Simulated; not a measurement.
# Calculated ²⁰¹Hg nuclear quadrupole resonance for HgTe under strain

Cell: a COD entry, relaxed with PBE at fixed cell and then changed (z compressed by 2 %, ions relaxed).

```cif
data_structure
_symmetry_space_group_name_H-M 'P 1'
_symmetry_Int_Tables_number 1
_cell_length_a 4.0905
_cell_length_b 4.0905
_cell_length_c 4.1316
_cell_angle_alpha 59.667
_cell_angle_beta 59.667
_cell_angle_gamma 60.666
_cell_volume 48.87
loop_
_atom_site_label
_atom_site_type_symbol
_atom_site_fract_x
_atom_site_fract_y
_atom_site_fract_z
_atom_site_occupancy
Hg1 Hg 0.00000 0.00000 0.00000 1
Te2 Te 0.50000 0.50000 0.50000 1
```

Atom numbers follow the list; atoms alike are taken as one site, whose name carries the number of the first.

Level of theory: DFT, PBE, plane waves and PAW, scalar-relativistic, 420 eV cutoff, Γ-centred 14×14×14 k-points, Fermi–Dirac smearing 0.05 eV.

²⁰¹Hg: I = 3/2, Q = 387.0 mb (year-2017 value). Static lattice, zero field.

(1) Predict the zero-field ²⁰¹Hg lines of each site.

Answers

(1) For I = 3/2 there is one line, ν = (|C_Q|/2)(1 + η²/3)^½.

```tsv
site	atoms	V_zz (10²¹ V/m²)	C_Q (MHz)	η	line frequencies (MHz)
Hg	1	-2.42	-22.6	0.00	11.3
```

An axis of threefold or higher order runs through Hg, so V_zz lies along it and η is zero.

With no gap above 0.1 eV, as in a metal, the gradients can converge slowly in k. Spin–orbit coupling is left out, which by the program's warning shifts gradients at and beside heavy atoms such as Hg by some per cent, and by up to a factor of two. At this changed cell the PBE pressure is 13 GPa.

The relaxation (1 step) took 14 s of wall time (14 s of CPU time) and 0.59 GiB at its peak, on 1 thread of Intel Xeon Platinum 8375C CPU @ 2.90GHz (Ice Lake) (x86_64; 16 cores open to the job, memory cap 3.0 GiB, no GPU), a shared host with a load of 0.6 a core.
